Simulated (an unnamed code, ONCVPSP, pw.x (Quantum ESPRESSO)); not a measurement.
# Equation-of-state test of one ONCV potential (palladium (Pd))

```json
{"Element": "palladium", "Generator": "ONCVPSP 4.0.1", "Type": "optimised norm-conserving Vanderbilt (ONCV)", "Functional": "PBEsol", "Relativity": "scalar-relativistic", "Frozen core": "[Ar] 3d10", "Valence charge": "18", "Reference configuration": "4s2 4p6 4d9 (charge +1)", "Partial waves": "4s: rc 1.50 bohr, ncon 3, nbas 7, qcut 10.2 1/bohr, 2 projectors, debl 2.3 Ha; 4p: rc 1.60 bohr, ncon 4, nbas 8, qcut 8.8 1/bohr, 2 projectors, debl 3.9 Ha; 4d: rc 1.30 bohr, ncon 3, nbas 8, qcut 8.8 1/bohr, 2 projectors, debl 3 Ha", "Local potential": "polynomial inside 1.00 bohr (lpopt 4, dvloc0 0 Ha)", "Core correction": "polynomial model core, fcfact 0.2"}
```

In the s channel the program set the typed energies aside and used -3.550, 0.250 Ha.

Atomic tests: cutoffs needed: 33 Ha and 39 Ha (the cutoffs (Ha) at which the residual kinetic energy of the hardest occupied pseudo-wave falls to 1 and 0.1 mHa per electron); ghost test: no bound ghost flagged; GHOST(+) flagged for s at 296.5 eV; largest excitation error: -85 meV (all-electron minus pseudo) for 4s2 4p5 4d10, out of 4 test configurations.

Crystal test: fcc Pd in pw.x 7.5, no spin, 15³ k-points, Fermi–Dirac smearing 0.01 Ry, cutoffs 90/360 Ry. The reference is all-electron LAPW (unnamed code) with the same functional, mesh and smearing; V0 and B0 come from Birch–Murnaghan fits to the pressures at five volumes. Errors are pseudo minus all-electron; Δ is the rms difference of the E(V) curves that follow from these fits, minima aligned, over ±6 % about the mean V0. Mesh and smearing are coarse, so the numbers serve the comparison and aren't converged zero-temperature values; the lattice is a test structure that the element need not adopt.

All-electron: a0 = 3.878 Å (V0 = 14.59 Å³/atom), B0 = 202.2 GPa.

**Question.** How far does the potential miss the all-electron equation of state?

**Answer.** mean pressure error (GPa): -0.24; a0 (Å): 3.877; a0 error (%): -0.04; B0 error (%): +0.5; Δ (meV/atom): 0.7.

```
V (Å³/atom)  P all-electron (GPa)  P pseudo (GPa)
     13.897                 11.16           10.89
     14.262                  4.81            4.59
     14.628                 -0.59           -0.82
     14.994                 -5.18           -5.39
     15.359                 -9.08           -9.33
```

**Question.** At the middle volume, how do free energy and pressure move when the wave cutoff is lowered (ecutrho kept at four times it)?

**Answer.**

```csv
cutoff (Ry),shift of F (meV/atom),shift of P (GPa)
40,+5154.0,-205.19
54,+776.5,-32.15
72,+26.9,-4.11
```

Input at the middle volume:

```
&control
  calculation='scf', prefix='x', pseudo_dir='./', outdir='./tmp', tstress=.true., disk_io='none'
/
&system
  ibrav=0, nat=1, ntyp=1, ecutwfc=90, ecutrho=360, nbnd=17,
  occupations='smearing', smearing='fd', degauss=0.01
/
&electrons
  conv_thr=1e-09, mixing_beta=0.4, electron_maxstep=70
/
ATOMIC_SPECIES
Pd 1.0 Pd.UPF
CELL_PARAMETERS angstrom
  0.00000000 1.94111673 1.94111673
  1.94111673 0.00000000 1.94111673
  1.94111673 1.94111673 0.00000000
ATOMIC_POSITIONS crystal
Pd 0.0000 0.0000 0.0000
K_POINTS automatic
15 15 15 0 0 0
```

```bash
pw.x < Pd.scf.in > Pd.scf.out
```

Lines of the output:

```
Message from routine setup:
     using ibrav=0 with symmetry is DISCOURAGED, use correct ibrav instead
     lattice parameter (alat)  =       5.1876  a.u.
     unit-cell volume          =      98.7146 (a.u.)^3
     number of electrons       =        18.00
     number of Kohn-Sham states=           17
     kinetic-energy cutoff     =      90.0000  Ry
     charge density cutoff     =     360.0000  Ry
     scf convergence threshold =      1.0E-09
     Exchange-correlation= PBESOL
     number of k points=   120  Fermi-Dirac smearing, width (Ry)=  0.0100
     iteration #  1     ecut=    90.00 Ry     beta= 0.40
     total energy              =    -278.47085196 Ry
     estimated scf accuracy    <       2.88284938 Ry
     iteration #  2     ecut=    90.00 Ry     beta= 0.40
     total energy              =    -279.08286009 Ry
     estimated scf accuracy    <       0.01958320 Ry
     iteration #  3     ecut=    90.00 Ry     beta= 0.40
     total energy              =    -279.08607317 Ry
     estimated scf accuracy    <       0.00189233 Ry
     iteration #  4     ecut=    90.00 Ry     beta= 0.40
     total energy              =    -279.08625438 Ry
     estimated scf accuracy    <       0.00032529 Ry
     iteration #  5     ecut=    90.00 Ry     beta= 0.40
     total energy              =    -279.08627148 Ry
     estimated scf accuracy    <       0.00002100 Ry
     iteration #  6     ecut=    90.00 Ry     beta= 0.40
     total energy              =    -279.08627288 Ry
     estimated scf accuracy    <       0.00000186 Ry
     iteration #  7     ecut=    90.00 Ry     beta= 0.40
     total energy              =    -279.08627329 Ry
     estimated scf accuracy    <       0.00000001 Ry
     iteration #  8     ecut=    90.00 Ry     beta= 0.40
     total energy              =    -279.08627328 Ry
     estimated scf accuracy    <       0.00000001 Ry
     iteration #  9     ecut=    90.00 Ry     beta= 0.40
     the Fermi energy is    19.8961 ev
!    total energy              =    -279.08627329 Ry
     estimated scf accuracy    <          3.5E-11 Ry
     smearing contrib. (-TS)   =      -0.00732970 Ry
     The total energy is F=E-TS. E is the sum of the following terms:
     one-electron contribution =     -77.48479194 Ry
     hartree contribution      =      51.44873918 Ry
     xc contribution           =     -50.55886350 Ry
     ewald contribution        =    -202.48402733 Ry
     convergence has been achieved in   9 iterations
          total   stress  (Ry/bohr**3)                   (kbar)     P=       -8.19
     Message from routine punch:
     Nothing written, as per user request (disk_io='none')
```

The 8 pw.x runs together took about 1.9 min on one core of a shared server CPU.
